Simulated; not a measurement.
## Structure search: one BeZn4O3 candidate

Computed with DFT PBE, scalar-relativistic, plane waves, PAW. Cutoff 420 eV, Gaussian smearing, Γ-centred meshes. Cell and atoms relax first on a coarse mesh, the cell is then made exact in the group found at 0.06 to 0.08 Å, and last on a converged mesh; the steps can't lower the symmetry of their start. No spin polarisation.

This trial cell of BeZn4O3 was written down by chemical analogy (P-4m2, No. 115). Its size is a guess.

```
CELL_PARAMETERS angstrom
3.00000 0.00000 0.00000
0.00000 3.00000 0.00000
0.00000 0.00000 10.00000
ATOMIC_POSITIONS crystal
Be 0.00000 0.00000 0.00000
Zn 0.50000 0.50000 0.18000
Zn 0.50000 0.50000 0.82000
Zn 0.00000 0.50000 0.38500
Zn 0.50000 0.00000 0.61500
O 0.50000 0.00000 0.93500
O 0.00000 0.50000 0.06500
O 0.00000 0.00000 0.50000
```

The zero of energy is the elements' standard structures at the same level (O₂ as a molecule); no fitted shifts are applied.

**Question.** Which structure results?

**Answer.** The symmetry stays P-4m2 (No. 115). The volume per atom grows by 8.3 %, from 11.2 to 12.2 Å³. The shortest distance goes from 1.63 Å (Be–O) to 1.71 Å (Be–O). The ratio c/a of the conventional cell changes by a factor of 1.14. Conventional cell: a = 2.947 Å, c = 11.225 Å. Be has 4 O at 1.71 Å; around Zn on its first site lie 2 O at 2.01 Å; around Zn on its second site lie 2 O at 1.98 Å; O on a site of symmetry 2mm has 2 Be at 1.71 Å and 2 Zn at 2.01 Å; O on a site of symmetry -4m2 is surrounded by 4 Zn at 1.98 Å.

```
Be Zn O
1.0
     2.94723    0.00000    0.00000
     0.00000    2.94723    0.00000
     0.00000    0.00000   11.22473
Be Zn O
1 4 3
Direct
  0.00000 0.00000 0.00000
  0.50000 0.50000 0.19880
  0.50000 0.50000 0.80120
  0.00000 0.50000 0.38251
  0.50000 0.00000 0.61749
  0.50000 0.00000 0.92289
  0.00000 0.50000 0.07711
  0.00000 0.00000 0.50000
```

**Question.** How does it come out in energy, and is it a metal?

**Answer.**

* Formation energy: −1.20 eV/atom
* Gap on the 10×10×4 mesh of the 8-atom cell: 0 eV (a metal)

The last run used Gaussian smearing of 0.10 eV. A structure relaxed within its symmetry needn't be a true minimum. Another cell of the same search, in P3m1, lies 24 meV/atom lower, so this cell isn't the stable form at this level.

Wall times with 8 atoms in the input, where recorded: PBE single point (2 runs), 40 to 42 s each; PBE cell relaxation (3 runs), 55 s to 4 min each. They ran on one thread of AMD EPYC 7R43 (Zen 3). Launch command: `dft run input.yaml --threads 1 --pin off --max-ram 2560MiB --backend cpu --events-out ev --progress --plain --runs-dir out`. The times give a sense of scale, and aren't a controlled comparison. The hosts were shared, and the program was a development build.
